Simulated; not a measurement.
This input for LaCoO3 in the perovskite structure was spoiled on purpose:

```yaml
crystal:
  lattice:
    - [3.8776909706, 0.0, 0.0]
    - [0.0, 3.8776909706, 0.0]
    - [0.0, 0.0, 3.8776909706]
  atoms:
    - { symbol: La, position: [0.0, 0.0, 0.0] }
    - { symbol: Co, position: [0.5, 0.5, 0.5], spin: 4.0 }
    - { symbol: O, position: [0.0, 0.5, 0.5] }
    - { symbol: O, position: [0.5, 0.5, 0.0] }
    - { symbol: O, position: [0.5, 0.0, 0.5] }
basis:
  ecutwfc: 420
  ecutrho_ratio: 4
kpoints:
  mp_grid: { grid: [6, 6, 6] }
hamiltonian:
  xc: pbe
  hubbard: { sites: [{ species: Co, l: d, u_eff: 3.3 }] }
scf:
  occupations: { method: gaussian, width: 0.05 }
  convergence: { dr2_threshold: 0.0 }
  max_iter: 50
output:
  forces: true
  stress: true
magnetization:
  spin_polarized: true
```

Launched as:
```sh
dft run input.yaml --threads 4 --pin off --max-ram 8192MiB --backend cpu --events-out ev --progress --plain --runs-dir out
```

**Question.** What is wrong with it?

**Answer.** A threshold that can't be met. Against the sound input: scf.convergence.dr2_threshold: 0.0 (the cap on iterations is only a precaution).

What the program printed:

```
Error: invalid value for `scf.convergence.dr2_threshold`: must be finite and > 0; got 0 eV
```

The input was refused before any iteration. Run time: 0.02 s on 4 threads of Intel(R) Xeon(R) 6975P-C (Granite Rapids) (shared host), peak memory 0.04 GiB. The run before the change (PBE+U (U_eff = 3.3 eV on Co 3d), 420 eV, 6×6×6 mesh) gave:

| run | P (GPa) | gap on the mesh (eV) | cell moment (μB) | largest force component (eV/Å) |
| --- | --- | --- | --- | --- |
| sound | 0.0 | metal | 2.00 | 0.000 |

The two runs also differ in their start: the sound one had the moments 0.00, 2.12, 0.00, 0.00, 0.00 μB typed, and went on from the state of an earlier run.

The start was a prototype's sites filled with these elements; the Crystallography Open Database holds the compound in this structure. The ideal cubic cell shuts out tilts of the octahedra, which such structures often take.

Of that run: Open d and f shells can converge to several self-consistent states; this is the one that the run reached. The order of the orbitals lowers the symmetry, along an axis that is one of several equivalent ones. No antiparallel order was tried.
